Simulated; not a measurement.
**RaS (WC type): a single-point run**

Aim: a sound single-point run of RaS (WC type). The structure is shown as the input types it.

Computed with an electronic-structure code (DFT r2SCAN, scalar-relativistic, plane waves, PAW, unless a step's input says otherwise).

2 further runs of the same task are left out: 1 that didn't finish, 1 set aside as unsound or not needed.

### Step 1. The starting structure

The structure is hexagonal, space group P-6m2 (No. 187). Conventional cell: a = 4.485 Å, b = 4.485 Å, c = 4.092 Å, α = 90.00°, β = 90.00°, γ = 120.00°. Ra (site symmetry -6m2) is surrounded by 6 S at 3.30 Å. S (site symmetry -6m2) is surrounded by 6 Ra at 3.30 Å.

Coordinates:

```
CELL_PARAMETERS angstrom
4.48476 0.00000 0.00000
-2.24238 3.88391 0.00000
0.00000 0.00000 4.09192
ATOMIC_POSITIONS crystal
Ra 0.00000 0.00000 0.00000
S 0.66667 0.33333 0.50000
```

### Step 2. Running it

The input, input.yaml:

```yaml
crystal:
  lattice:
    - [4.484756323588, 0.0, 0.0]
    - [-2.242378161794, 3.88391290601, 0.0]
    - [0.0, 0.0, 4.0919199607]
  atoms:
    - { symbol: Ra, position: [-3.700743415525e-17, 0.0, 0.0] }
    - { symbol: S, position: [0.6666666666667, 0.3333333333333, 0.5] }
basis:
  ecutwfc: 600
  ecutrho_ratio: 5
kpoints:
  mp_grid: { grid: [6, 6, 6] }
hamiltonian:
  xc: r2scan
scf:
  occupations: { method: gaussian, width: 0.05 }
  convergence: { dr2_threshold: 1.0e-20 }
  max_iter: 100
output:
  forces: true
  stress: true
```

Run with:

```console
$ dft run input.yaml --threads 2 --pin off --max-ram 3072MiB --backend cpu --events-out ev --progress --plain --runs-dir out
```

Q: Will this input give a usable result? If not, why, and what should change?

This run ends as converged. That alone doesn't make the input a sound one.

In the input, scf.convergence.dr2_threshold is 1.0e-20. The risk: threshold needlessly tight. Once met, so tight a threshold does no harm; it costs cycles.

To check: delete scf.convergence.dr2_threshold (the default then holds).

Run times: of two timed runs behind this (inputs of 2 atoms), the shorter needed 22 s of wall time and the longer 62 s, on 2 threads of Arm Neoverse N1. Among them: r2SCAN single point, 62 s. The hosts were shared with other jobs. The program was a development build.
